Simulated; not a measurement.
The system is TiS.

```
Ti S
1.0
     3.60866    0.00000    0.00000
    -1.80433    3.12519    0.00000
     0.00000    0.00000    3.52187
Ti S
1 1
Cartesian
  0.0000 0.0000 0.0000
  1.8043 1.0417 1.7609
```

The cell comes from a database or a generator and needn't be the stable form of this composition.

| Item | Value |
| --- | --- |
| Program | unnamed code |
| Task | relaxation of cell and atoms |
| Functional | HSE03 |
| Potentials or basis | built-in PAW |
| Cutoff | 420 eV (not typed: the program's choice for these potentials) |
| k mesh | 5 × 5 × 4 |
| Occupations | fermi-dirac, width 0.05 eV |
| Spin | no spin polarisation |

At the start: volume 19.86 Å³/atom.

**Question.** How do energy, volume and symmetry change on relaxing?

**Answer.** It ends after 7 steps and the volume is 14.54 Å³/atom (-26.8 %); space group P-6m2 (No. 187, to 0.05 Å).

The path:
```
step  energy change (eV)  largest force (eV/Å)  volume (Å³)
   1              0.0000                0.0000        39.72
   2             -0.7249                0.0000        34.47
   3             -1.0787                0.0000        29.62
   4             -1.0815                0.0000        28.86
   5             -1.0842                0.0000        29.06
   6             -1.0842                0.0000        29.09
   7             -1.0820                0.0000        29.09
```

Final structure:
```
CELL_PARAMETERS angstrom
3.24335 0.00000 0.00000
-1.62168 2.80883 0.00000
0.00000 0.00000 3.19277
ATOMIC_POSITIONS crystal
Ti 0.00000 0.00000 0.00000
S 0.66667 0.33333 0.50000
```

Caveat: the k mesh is coarse (spacing up to 0.45 Å⁻¹), so the values aren't converged, least of all with exact exchange; the volume moved by over 15 %; the plane-wave basis is chosen anew once the cell has moved, so the energies of steps on either side of that aren't comparable; the PAW data sets come from PBE, with cores solved anew for the run's functional, which leaves a small shift of forces and pressure.

Time and hardware: the HSE03 cell relaxation behind this (2 atoms in its input) took 76 s of wall time on one NVIDIA H100 GPU, with 2 threads of AMD EPYC 7R13 (Zen 3). The host was shared with other jobs. The program was a development build.
